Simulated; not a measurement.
Computed with DFT PBE, scalar-relativistic, plane waves, PAW. All cells share a 420 eV cutoff and Γ-centred k meshes spaced about 0.3 Å⁻¹ or finer (0.25 for metals, 2π included). No spin polarisation.

These relaxed cells of LuAl3N4 all derive from the wurtzite structure, more or less distorted, and differ in how Lu and Al are arranged on its sites.

Cell 1.

Space group Pmn2_1 (No. 31). a = 6.583 Å, b = 5.674 Å, c = 5.144 Å, α = 90.00°, β = 90.00°, γ = 90.00°
| atom | site | symmetry | x | y | z |
| --- | --- | --- | --- | --- | --- |
| Lu | 2a | m.. | 0.0000 | 0.8376 | 0.9804 |
| Al | 2a | m.. | 0.0000 | 0.1861 | 0.4959 |
| Al | 4b | 1 | 0.2501 | 0.6597 | 0.4955 |
| N | 2a | m.. | 0.0000 | 0.2099 | 0.8659 |
| N | 4b | 1 | 0.2734 | 0.6506 | 0.8637 |
| N | 2a | m.. | 0.0000 | 0.8452 | 0.4244 |

Cell 2.

Space group P6_3mc (No. 186). a = 6.585 Å, b = 6.585 Å, c = 5.145 Å, α = 90.00°, β = 90.00°, γ = 120.00°
```
atom  site  symmetry       x       y       z
  Lu    2b       3m. 0.6667  0.3333  0.4827
  Al    6c       .m. 0.3194  0.1597  0.9961
   N    6c       .m. 0.3043  0.1521  0.3653
   N    2b       3m. 0.6667  0.3333  0.9230
```

Cell 3.

Space group P3m1 (No. 156). a = 3.254 Å, b = 3.254 Å, c = 10.556 Å, α = 90.00°, β = 90.00°, γ = 120.00°
```json
{"atom": "Lu", "site": "1a", "symmetry": "3m.", "x": "0.0000", "y": "0.0000", "z": "0.7489"}
{"atom": "Al", "site": "1a", "symmetry": "3m.", "x": "0.0000", "y": "0.0000", "z": "0.2506"}
{"atom": "Al", "site": "1b", "symmetry": "3m.", "x": "0.3333", "y": "0.6667", "z": "0.0187"}
{"atom": "Al", "site": "1b", "symmetry": "3m.", "x": "0.3333", "y": "0.6667", "z": "0.4829"}
{"atom": "N", "site": "1a", "symmetry": "3m.", "x": "0.0000", "y": "0.0000", "z": "0.9649"}
{"atom": "N", "site": "1a", "symmetry": "3m.", "x": "0.0000", "y": "0.0000", "z": "0.4319"}
{"atom": "N", "site": "1b", "symmetry": "3m.", "x": "0.3333", "y": "0.6667", "z": "0.6624"}
{"atom": "N", "site": "1b", "symmetry": "3m.", "x": "0.3333", "y": "0.6667", "z": "0.1997"}
```

Task: Which ordering is lowest in energy, and how far above it lie the others?

Result: Cell 1 (Pmn2_1) is lowest; cell 2 (P6_3mc) lies 28 meV/atom higher and cell 3 (P3m1) lies 79 meV/atom higher. Cell 1, 12.0 Å³/atom, gap 3.21 eV on its mesh: around Lu lie 4 N at 2.17–2.28 Å, 1 N at 2.86 Å and 12 Al at 3.15–3.31 Å; Al on a site of symmetry m is surrounded by 4 N at 1.88–1.97 Å, 6 Al at 3.15–3.18 Å, 4 Lu at 3.18–3.31 Å and 1 N at 3.24 Å; Al on a site of symmetry 1 has 4 N at 1.89–1.99 Å, 8 Al at 3.15–3.41 Å, 4 Lu at 3.15–3.29 Å and 1 N at 3.25 Å; N on a site of symmetry m is surrounded by 3 Al at 1.91–1.92 Å and 1 Lu at 2.19 Å; 2 more sites not described. Cell 2, 12.1 Å³/atom, gap 3.07 eV on its mesh: around Lu lie 4 N at 2.15–2.27 Å, 1 N at 2.88 Å and 12 Al at 3.19–3.30 Å; Al is surrounded by 4 N at 1.90–2.02 Å, 6 Al at 3.15 Å, 4 Lu at 3.19–3.30 Å and 1 N at 3.25 Å; N on a site of symmetry m is surrounded by 3 Al at 1.90 Å and 1 Lu at 2.15 Å; N on a site of symmetry 3m has 3 Al at 2.02 Å and 1 Lu at 2.27 Å. Cell 3, 12.1 Å³/atom, gap 2.72 eV on its mesh: Lu is surrounded by 3 N at 2.09 Å, 1 N at 2.28 Å, 6 Lu at 3.25 Å, 1 N at 3.35 Å and 6 Al at 3.38–3.41 Å; around Al on its first site lie 4 N at 1.91–1.95 Å; Al on its second site is surrounded by 4 N at 1.91–1.96 Å; around N on its first site lie 3 Al at 1.96 Å and 1 Lu at 2.28 Å; 4 more sites not described.

Kohn–Sham gaps at this level usually fall short of measured ones. With atoms moved at random, cell 1 came back. Cell 2 and cell 3 had no clear such test and can be saddle points. Other orderings may lie lower. Some structure types and database cells were kept out of the candidates from the start, so a known form may be missing.

Timing: 3 of the runs behind this (PBE cell relaxation; inputs of 8 to 16 atoms) took 2.2 to 10 min of wall time each, on one thread of Intel Xeon at 2.5 GHz (Skylake/Cascade Lake). Launch command: `dft run input.yaml --threads 1 --pin off --max-ram 2560MiB --backend cpu --events-out ev --progress --plain --runs-dir out`. The hosts were shared, and the program was a development build.
